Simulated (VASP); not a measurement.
# Ti2C (Fm-3m) in VASP: relaxation of cell and atoms with PBE

Aim: the relaxation of cell and atoms of Ti2C with PBE.

Everything below comes from runs of VASP 6.6.1. Logs are shortened: lines on timing, memory, paths and dates and some standing lists are left out, and cuts for length are marked.

## Step 1: The structure

Symmetry: Fm-3m, No. 225, cubic system. Conventional cell: a = 5.847 Å, b = 5.847 Å, c = 5.847 Å, α = 90.00°, β = 90.00°, γ = 90.00°. Ti (site symmetry -43m) has 4 C at 2.53 Å as nearest neighbours. C (site symmetry m-3m) has 8 Ti at 2.53 Å as nearest neighbours.

The cell was built by a generator and needn't be a form met in nature.

## Step 2: Relaxation of cell and atoms, PBE

Input file INCAR:

```
ALGO     = Fast           # electronic algorithm
EDIFF    = 1E-4           # SCF threshold, eV
EDIFFG   = -0.08          # ionic threshold
ENCUT    = 520            # plane-wave cutoff, eV
GGA      = PE             # functional
IBRION   = 2              # ionic algorithm
ISIF     = 3              # what is computed and relaxed
ISMEAR   = 0              # smearing method
LASPH    = True           # aspherical terms in the spheres
LCHARG   = False          # write CHGCAR
LREAL    = False          # projectors in reciprocal space
LWAVE    = False          # write WAVECAR
NELM     = 60             # most SCF steps
NSW      = 24             # ionic steps
PREC     = Normal         # precision mode
SIGMA    = 0.15           # smearing width, eV
```

Input file KPOINTS:

```
k-points
0
Gamma
  6 6 6
```

Input file POSCAR:

```
Ti2C
1.0
    0.0000000000      2.9233447900      2.9233447900
    2.9233447900      0.0000000000      2.9233447900
    2.9233447900      2.9233447900      0.0000000000
Ti C
2 1
Direct
    0.2500000000      0.2500000000      0.2500000000
    0.7500000000      0.7500000000      0.7500000000
    0.0000000000      0.0000000000      0.0000000000
```

Potentials or basis: VASP PAW PBE potentials, release 64 (Ti_sv, C).

On the command line:

```sh
$ cat potpaw_PBE.64/Ti_sv/POTCAR potpaw_PBE.64/C/POTCAR > POTCAR
$ mpirun -np 1 vasp_std > vasp.out
```

OUTCAR:

```text
EDIFF = 1E-4
   EDIFFG = -0.08
   ENCUT = 520
   GGA = PE
   IBRION = 2
   ISIF = 3
   ISMEAR = 0
   LASPH = True
   LREAL = False
   NELM = 60
   NSW = 24
   PREC = Normal

 ion  position               nearest neighbor table
   1  0.250  0.250  0.250-
   2  0.750  0.750  0.750-
   3  0.000  0.000  0.000-

  LATTYP: Found a face centered cubic cell.
 ALAT       =     5.8466895800

  Lattice vectors:

 A1 = (   0.0000000000,   2.9233447900,   2.9233447900)
 A2 = (   2.9233447900,   0.0000000000,   2.9233447900)
 A3 = (   2.9233447900,   2.9233447900,   0.0000000000)

Analysis of symmetry for initial positions (statically):
=====================================================================
 Subroutine PRICEL returns:
 Original cell was already a primitive cell.

 Routine SETGRP: Setting up the symmetry group for a
 face centered cubic supercell.

 Subroutine GETGRP returns: Found 48 space group operations
 (whereof 48 operations were pure point group operations)
 out of a pool of 48 trial point group operations.

The static configuration has the point symmetry O_h .

Analysis of symmetry for dynamics (positions and initial velocities):
=====================================================================
 Subroutine PRICEL returns:
 Original cell was already a primitive cell.

 Routine SETGRP: Setting up the symmetry group for a
 face centered cubic supercell.

 Subroutine GETGRP returns: Found 48 space group operations
 (whereof 48 operations were pure point group operations)
 out of a pool of 48 trial point group operations.

The dynamic configuration has the point symmetry O_h .

 Subroutine INISYM returns: Found 48 space group operations
 (whereof 48 operations are pure point group operations),
 and found     1 'primitive' translations

----------------------------------------------------------------------------------------

                                     Primitive cell

  volume of cell :      49.9655

  direct lattice vectors                    reciprocal lattice vectors
     0.000000000  2.923344790  2.923344790    -0.171036958  0.171036958  0.171036958
     2.923344790  0.000000000  2.923344790     0.171036958 -0.171036958  0.171036958
     2.923344790  2.923344790  0.000000000     0.171036958  0.171036958 -0.171036958

  length of vectors
     4.134233850  4.134233850  4.134233850     0.296244701  0.296244701  0.296244701

  position of ions in fractional coordinates (direct lattice)
     0.250000000  0.250000000  0.250000000
     0.750000000  0.750000000  0.750000000
     0.000000000  0.000000000  0.000000000

  ion indices of the primitive-cell ions
   primitive index   ion index
                 1           1
                 2           2
                 3           3

----------------------------------------------------------------------------------------

 KPOINTS: k-points

Automatic generation of k-mesh.
 Grid dimensions read from file:
 generate k-points for:    6    6    6

 Generating k-lattice:

  Cartesian coordinates                     Fractional coordinates (reciprocal lattice)
    -0.028506160  0.028506160  0.028506160     0.166666667  0.000000000  0.000000000
     0.028506160 -0.028506160  0.028506160     0.000000000  0.166666667  0.000000000
     0.028506160  0.028506160 -0.028506160     0.000000000  0.000000000  0.166666667

  Length of vectors
     0.049374117  0.049374117  0.049374117

  Shift w.r.t. Gamma in fractional coordinates (k-lattice)
     0.000000000  0.000000000  0.000000000

 Subroutine IBZKPT returns following result:
 ===========================================

 Found     16 irreducible k-points:

 Following reciprocal coordinates:
            Coordinates               Weight
  0.000000  0.000000  0.000000      1.000000
  0.166667  0.000000  0.000000      8.000000
  0.333333  0.000000  0.000000      8.000000
  0.500000  0.000000  0.000000      4.000000
  0.166667  0.166667  0.000000      6.000000
  0.333333  0.166667  0.000000     24.000000
[... 8 lines left out ...]
 -0.333333  0.333333  0.166667     24.000000
 -0.333333  0.500000  0.166667     12.000000
   k-points           NKPTS =     16   k-points in BZ     NKDIM =     16   number of bands    NBANDS=     18
   number of dos      NEDOS =    301   number of ions     NIONS =      3
   total plane-waves  NPLWV =  13824
   dimension x,y,z NGX =    24 NGY =   24 NGZ =   24
   dimension x,y,z NGXF=    48 NGYF=   48 NGZF=   48
   ions per type =               2   1
   NGX,Y,Z   is equivalent  to a cutoff of   9.65,  9.65,  9.65 a.u.
   NGXF,Y,Z  is equivalent  to a cutoff of  19.30, 19.30, 19.30 a.u.
 SYSTEM =  unknown system
   PREC   = normal    normal or accurate (medium, high low for compatibility)
   ISTART =      0    job   : 0-new  1-cont  2-samecut
   ICHARG =      2    charge: 1-file 2-atom 10-const
   ISPIN  =      1    spin polarized calculation?
   LNONCOLLINEAR =      F non collinear calculations
   LSORBIT =      F    spin-orbit coupling
   LASPH  =      T    aspherical Exc in radial PAW
   ENCUT  =  520.0 eV  38.22 Ry    6.18 a.u.   7.69  7.69  7.69*2*pi/ulx,y,z
   NELM   =     60;   NELMIN=  2; NELMDL= -5     # of ELM steps
   EDIFF  = 0.1E-03   stopping-criterion for ELM
   LREAL  =      F    real-space projection
   EDIFFG = -.8E-01   stopping-criterion for IOM
   NSW    =     24    number of steps for IOM
   IBRION =      2    ionic relax: 0-MD 1-quasi-New 2-CG
   NFREE  =      1    steps in history (QN), initial steepest desc. (CG)
   ISIF   =      3    stress and relaxation
   ISYM   =      2    0-nonsym 1-usesym 2-fastsym
   POTIM  = 0.5000    time-step for ionic-motion
   TEBEG  =    0.0;   TEEND  =   0.0 temperature during run
   PSTRESS=    0.0 pullay stress
   NELECT =      28.0000    total number of electrons
   NUPDOWN=      -1.0000    fix difference up-down
   EMIN   =  10.00;   EMAX   =-10.00  energy-range for DOS
   EFERMI =   0.00;   METHOD = LEGACY
   ISMEAR =     0;   SIGMA  =   0.15  broadening in eV -4-tet -1-fermi 0-gaus
   EFERMI_NEDOS =   21; number of points for ismear=-14 and -15
   IALGO  =     68    algorithm
   IMIX   =      4    mixing-type and parameters
     AMIX     =   0.40;   BMIX     =  1.00
     AMIX_MAG =   1.60;   BMIX_MAG =  1.00
  volume/ion in A,a.u.               =      16.66       112.39
  Fermi-wavevector in a.u.,A,eV,Ry     =   1.349701  2.550564 24.785624  1.821692
  Thomas-Fermi vector in A             =   2.477266
   LORBIT       =      0    0 simple, 1 ext, 2 COOP (PROOUT), +10 PAW based schemes
   GGA     = PE    functional components
   LHFCALC =     F    Hartree Fock is set to
   AEXX    =    0.0000 exact exchange contribution
   IVDW    =     0    specifies the selected vdW correction
   LEPSILON=     F    determine dielectric tensor
   LRPA    =     F    only Hartree local field effects (RPA)
 conjugate gradient relaxation of ions
 non-spin polarized calculation
 RMM-DIIS sequential band-by-band and
 Gauss-broadening in eV      SIGMA  =   0.15
  energy-cutoff  :      520.00
  volume of cell :       49.97
 maximum number of plane-waves:      1363
   NGX = 15   NGY = 15   NGZ = 15

--------------------------------------- Ionic step        1  -------------------------------------------

 number of electron      27.9999988 magnetization

 Free energy of the ion-electron system (eV)
  ---------------------------------------------------
  ext. energy  EPLUGINS =         0.00000000
  ---------------------------------------------------
  free energy    TOTEN  =       -24.28315502 eV

  energy without entropy =      -24.23657989  energy(sigma->0) =      -24.25986745

------------------------ aborting loop because EDIFF is reached ----------------------------------------

  FORCE on cell =-STRESS in cart. coord.  units (eV):
  Direction    XX          YY          ZZ          XY          YZ          ZX
  --------------------------------------------------------------------------------------
  -------------------------------------------------------------------------------------
  Total       -9.4595604     -9.4595604     -9.4595604      0.0000000      0.0000000      0.0000000
  in kB     -303.3272436   -303.3272436   -303.3272436      0.0000000      0.0000000      0.0000000
  external PRESSURE =    -303.3272436 kB  Pullay stress =       0.0000000 kB
[... 22 lines left out ...]
  energy  without entropy=      -24.2365798852  energy(sigma->0) =      -24.25986745

--------------------------------------- Ionic step        2  -------------------------------------------

 number of electron      28.0000011 magnetization

 E-fermi :  11.9407     XC(G=0): -13.1767

 val. band max:       11.8886515459   @ k =  -0.3333   0.3333   0.1667
 cond. band min:      11.9797346884   @ k =  -0.3333   0.3333   0.0000
 fundamental gap:      0.0910831425
 Fermi energy:        11.9407240947

 k-point     1 :       0.0000    0.0000    0.0000
  band No.  band energies     occupation
      1     -44.6905      2.00000
      2     -43.9662      2.00000
      3     -21.1805      2.00000
      4     -21.1805      2.00000
      5     -21.1805      2.00000
      6     -20.1505      2.00000
[... 10 lines left out ...]
     17      18.1538      0.00000
     18      18.7955      0.00000
[... 347 lines left out ...]
  energy  without entropy=      -25.0559397444  energy(sigma->0) =      -25.07682926

--------------------------------------- Ionic step        3  -------------------------------------------

 number of electron      28.0000008 magnetization

 Free energy of the ion-electron system (eV)
  ---------------------------------------------------
  ext. energy  EPLUGINS =         0.00000000
  ---------------------------------------------------
  free energy    TOTEN  =       -25.91892074 eV

  energy without entropy =      -25.87525408  energy(sigma->0) =      -25.89708741

 E-fermi :   9.5475     XC(G=0): -12.1823

 val. band max:        9.5141726520   @ k =  -0.3333   0.3333   0.1667
 cond. band min:       9.6040115126   @ k =  -0.3333   0.3333   0.0000
 fundamental gap:      0.0898388606
 Fermi energy:         9.5475164198

 k-point     1 :       0.0000    0.0000    0.0000
  band No.  band energies     occupation
      1     -47.2217      2.00000
      2     -46.8579      2.00000
      3     -23.6424      2.00000
      4     -23.6424      2.00000
      5     -23.6424      2.00000
      6     -23.0271      2.00000
[... 10 lines left out ...]
     17      13.1020      0.00000
     18      14.5658      0.00000
[... 343 lines left out ...]
  FREE ENERGIE OF THE ION-ELECTRON SYSTEM (eV)
  ---------------------------------------------------
  free  energy   TOTEN  =       -25.9189207407 eV

  energy  without entropy=      -25.8752540762  energy(sigma->0) =      -25.89708741

 reached required accuracy - stopping structural energy minimisation
```

It took 25 s on 1 thread of AMD EPYC 9R45 (Zen 5), shared host; peak memory 0.12 GiB.

Results:

```yaml
Free_energy: -25.9189 eV
Relaxed_volume: 12.30 Å³/atom
Relaxed_cell: a = 3.737 Å, b = 3.737 Å, c = 3.737 Å, α = 60.00°, β = 60.00°, γ = 60.00°
Space_group_after_relaxing_to_0.05_Å: Fm-3m (No. 225)
Energy_gained_by_relaxing: 545.3 meV/atom
Ionic_steps: 3
Pressure_after_relaxing: -0.7 GPa
Band_gap_on_the_k_mesh: none (metal or under the smearing width)
```

The path:
| step | energy change (eV) | largest force (eV/Å) | pressure (GPa) | volume (Å³) |
| --- | --- | --- | --- | --- |
| 1 | 0.0000 | 0.0000 | -30.33 | 49.97 |
| 2 | -0.8146 | 0.0000 | 49.55 | 30.46 |
| 3 | -1.6358 | 0.0000 | -0.66 | 36.90 |

Final structure:
```xyz
3
Lattice="0.0000 2.6425 2.6425 2.6425 0.0000 2.6425 2.6425 2.6425 0.0000" Properties=species:S:1:pos:R:3 pbc="T T T"
Ti    1.3212    1.3212    1.3212
Ti    3.9637    3.9637    3.9637
C     0.0000    0.0000    0.0000
```

Caveat: the volume moved by over 15 % at a fixed basis, so the end points are rough; the relaxation stopped at a loose force limit of 0.08 eV/Å, so its end isn't a converged minimum.
